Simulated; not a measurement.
CrIr3 with and without relativity

```
Cr Ir
1.0
     3.81925    0.00000    0.00000
     0.00000    3.81925    0.00000
     0.00000    0.00000    3.81925
Cr Ir
1 3
Direct
  0.00000 0.00000 0.00000
  0.00000 0.50000 0.50000
  0.50000 0.50000 0.00000
  0.50000 0.00000 0.50000
```

The cell comes from a relaxation on PAW files under the same functional, begun from a database entry that needn't be the ground state.

All-electron LAPW under PBE, with a Γ-centred 10×10×10 k mesh, Fermi–Dirac smearing of 0.05 eV, spin-polarised from start moments Cr1 -3, Ir2 1, Ir3 1, Ir4 1 μB. The basis error target is 0.5 meV/atom. The same cell is solved at each level of relativity (Schrödinger's equation, the scalar-relativistic one), and each level may then relax the cell.

The elements are taken as Cr AFM bcc, Ir fcc, each relaxed on PAW files under the same functional and computed by the same method as the compound; zero-point and thermal terms are left out. Formation energies keep the scalar-relativistic cells of compound and elements, so at the other levels neither side is at rest.

The magnetic state is the one reached from the start moments; other orders weren't searched.

Spin–orbit coupling wasn't run.

| level | P at the cell (GPa) | gap (eV) | ΔE(formation) at the fixed cells (eV/atom) | relaxed V (Å³/atom) |
| --- | --- | --- | --- | --- |
| scalar-relativistic | -0.05 | 0.00 | -0.225 | 13.93 |
| non-relativistic | 29.8 | 0.00 | -0.087 | ? |

Q: What belongs in the row "non-relativistic", column "relaxed V (Å³/atom)"?

A: 15.57.

Q: Does scalar relativity shrink or swell this crystal?

A: It shrinks it by 10.6 % in volume against the non-relativistic cell.

Q: How do the Löwdin populations move when relativity is switched off?

A: Cr 4s 0.89 → 0.83, Ir 6s 0.97 → 0.82, Ir 5d 7.84 → 8.09 electrons an atom. The projections hold only the shells that the free atoms fill, so charge of other character is partly counted to these shells and partly left out.

Cost: 4 timed runs behind this (inputs of 4 atoms) took 3.2 to 14 min of wall time each, on 2 threads of AMD EPYC 7R32 (Zen 2). Launch command: `dft run input.yaml --threads 2 --pin off --max-ram 6144MiB --backend cpu --events-out ev --progress --plain --runs-dir out`. The hosts were shared, so the times are rough. The program was a development build.
